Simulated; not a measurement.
**Relaxing Sb₃I**

The calculation used DFT PBE, scalar-relativistic, plane waves, PAW. Cutoff 420 eV, Γ-centred k mesh, Gaussian smearing, no spin polarisation in the final step.

Sb₃I was placed on the A15 structure type (Pm-3n, No. 223), with I in place of Si, Sb in place of Cr, at a guessed volume.

```yaml
crystal:
  lattice:
    - [6.39372, 0.00000, 0.00000]
    - [0.00000, 6.39372, 0.00000]
    - [0.00000, 0.00000, 6.39372]
  atoms:
    - { symbol: Sb, position: [0.00000, 0.50000, 0.25000] }
    - { symbol: Sb, position: [0.00000, 0.50000, 0.75000] }
    - { symbol: Sb, position: [0.25000, 0.00000, 0.50000] }
    - { symbol: Sb, position: [0.75000, 0.00000, 0.50000] }
    - { symbol: Sb, position: [0.50000, 0.75000, 0.00000] }
    - { symbol: Sb, position: [0.50000, 0.25000, 0.00000] }
    - { symbol: I, position: [0.00000, 0.00000, 0.00000] }
    - { symbol: I, position: [0.50000, 0.50000, 0.50000] }
```

Cell and atoms relax at zero pressure; the relaxation can't lower the symmetry of the start.

Formation energies are uncorrected and refer to the elements' standard structures at the same level.

Problem. What does it relax into?

Solution. It keeps Pm-3n (No. 223). The result has the A15 structure. Conventional cell: a = 6.207 Å. Sb has 2 Sb at 3.10 Å, 4 I at 3.47 Å and 8 Sb at 3.80 Å; I has 12 Sb at 3.47 Å.

Space group Pm-3n (No. 223). a = 6.207 Å, b = 6.207 Å, c = 6.207 Å, α = 90.00°, β = 90.00°, γ = 90.00°
| atom | site | symmetry | x | y | z |
| --- | --- | --- | --- | --- | --- |
| Sb | 6c | -4m.2 | 0.0000 | 0.5000 | 0.2500 |
| I | 2a | m-3. | 0.0000 | 0.0000 | 0.0000 |

Problem. What are its volume, energy, density and gap?

Solution. The volume per atom is 29.89 Å³ and the density is 6.84 g/cm³. The energy over the elements is 0.56 eV/atom. The gap on the 6×6×6 mesh is 0 eV (a metal).

The final run used a 6×6×6 mesh on its 8-atom cell and 0.10 eV smearing. The k mesh leaves about 4 meV/atom of noise in metals. Spin–orbit coupling is left out. Symmetry constrained the relaxation, so the result can be a saddle point.

Cost: 3 runs of about 1.5 core-minutes in all, on Intel Xeon 6975P-C (Granite Rapids) (shared hosts).